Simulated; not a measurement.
The elements of this relaxed trial crystal are hidden behind letters.

```
lattice vectors (Å)
   5.8229   -1.6131    0.0000
   5.8229    1.6131    0.0000
  -2.7209    0.0000    4.9285
fractional positions
X 0.2550 0.2550 0.9249
Z 0.7505 0.7505 0.4140
Z 0.4959 0.4959 0.8252
Z 0.0035 0.0035 0.3401
Q 0.0504 0.0504 0.7197
Q 0.5568 0.5568 0.2200
Q 0.8181 0.8181 0.1719
Q 0.3077 0.3077 0.6221
```

These are results of DFT PBE, scalar-relativistic, plane waves, PAW, not measurements. The final run on the 8-atom cell used 420 eV, a Γ-centred 8×8×8 mesh, 0.02 eV smearing and no spin polarisation.

```
Space group                              : Cm (No. 8)
Conventional cell                        : a = 11.646 Å, b = 3.226 Å, c = 5.630 Å, β = 118.9°
Volume per atom                          : 11.57 Å³
Density                                  : 3.26 g/cm³
Formation energy                         : −1.362 eV/atom
Gap on the 8×8×8 mesh of the 8-atom cell : 3.58 eV
```

Energies are uncorrected and count from the elements' standard states at the same level.

Question: X is a d-block element of period 4, Z is a p-block element of period 3 and Q is a p-block element of period 2. Which elements are they?

Answer: X = Sc, Z = Al, Q = N, so the formula is ScAl3N4. Density times volume gives a mean mass of 3.26 × 11.57/1.6605 = 22.7 u per atom, and this set has 22.7 u. Sc is surrounded by 4 N at 2.02–2.09 Å, 1 N at 3.08 Å, 10 Al at 3.12–3.28 Å and 2 Sc at 3.23 Å; Al on its first site is surrounded by 4 N at 1.87–1.98 Å; N on its first site is surrounded by 3 Al at 1.93 Å and 1 Sc at 2.09 Å; 5 more sites not described. Other sets within the hints have nearly the same mass, so mass alone doesn't settle it; this one was computed.

Kohn–Sham gaps at this level usually fall short of measured ones. Symmetry constrained the relaxation, so the result can be a saddle point. Another cell of the same search, in Pmn2_1, lies 38 meV/atom lower, so this cell isn't the stable form at this level.

Run times: 4 of the runs behind this (PBE cell relaxation; inputs of 8 to 16 atoms) took 14 to 71 s of wall time each, on one thread of Intel Xeon 6975P-C (Granite Rapids). Launch command: `dft run input.yaml --threads 1 --pin off --max-ram 2560MiB --backend cpu --events-out ev --progress --plain --runs-dir out`. The hosts were shared with other jobs. The program was a development build.
